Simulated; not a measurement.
**CuCl (rocksalt): gap against strain (uniaxial along x, other directions held)**

CuCl built on the rocksalt prototype, relaxed with r2SCAN in a plane-wave code, then strained (uniaxial along x, other directions held; changes of length per length, axes as in the cell below) with the atoms relaxed again within the symmetry that is left. It is cubic, Fm-3m (No. 225); conventional cell a = 5.082 Å, 16.40 Å³ an atom. Cu is surrounded by 6 Cl at 2.54 Å; Cl is surrounded by 6 Cu at 2.54 Å. The cell comes from a prototype generator: it can be a known phase or a hypothetical one. Spin polarisation is off.

```xyz
2
Lattice="0.0000 2.5408 2.5408 2.5408 0.0000 2.5408 2.5408 2.5408 0.0000" Properties=species:S:1:pos:R:3 pbc="T T T"
Cu    0.0000    0.0000    0.0000
Cl    2.5408    2.5408    2.5408
```

Gaps are the least over each mesh (PBE 8×8×8, r2SCAN 8×8×8, HSE06 6×6×6 when unstrained) and the special points, which keep their unstrained names; stress is the change from the unstrained cell, compression positive.

```
strain (%)  gap, PBE (eV)  gap, r2SCAN (eV)  gap, HSE06 (eV)  edges, HSE06  stress along the strain, r2SCAN (GPa)  energy rise, r2SCAN (meV/atom)
     -3.72          0.425             0.973            2.345         L → Γ                                  +3.68                             6.3
     -2.76          0.404             0.960            2.334         L → Γ                                  +2.53                             3.3
       0.0          0.365             0.915            2.323         L → Γ                                   0.00                             0.0
     +5.07          0.133             0.655            2.073         L → Γ                                  -2.61                             7.8
```

Between zero and the nearest strains the slope of the HSE06 gap against strain is -0.004 eV per percent for negative and -0.049 for positive strain. With r2SCAN the edges change from L → X (indirect) to L → Γ (indirect) between -3.72 and -2.76 %.

The meshes of the hybrids are coarse, so their gaps aren't converged to the digits shown.

Wall-clock times with 2 atoms in the input: PBE single point (4 runs), 0.6 to 1.8 s each; r2SCAN single point (4 runs), 1.4 to 3.4 s each; HSE06 single point (4 runs), 17 to 59 s each. They ran on 2 to 4 threads of Arm Neoverse V2 (where recorded). Launch command of the longest: `dft run input.yaml --threads 4 --pin off --max-ram 3686MiB --backend cpu --events-out ev --progress --plain --runs-dir out`. This isn't a like-for-like benchmark. Some hosts were shared, and the program was a development build.
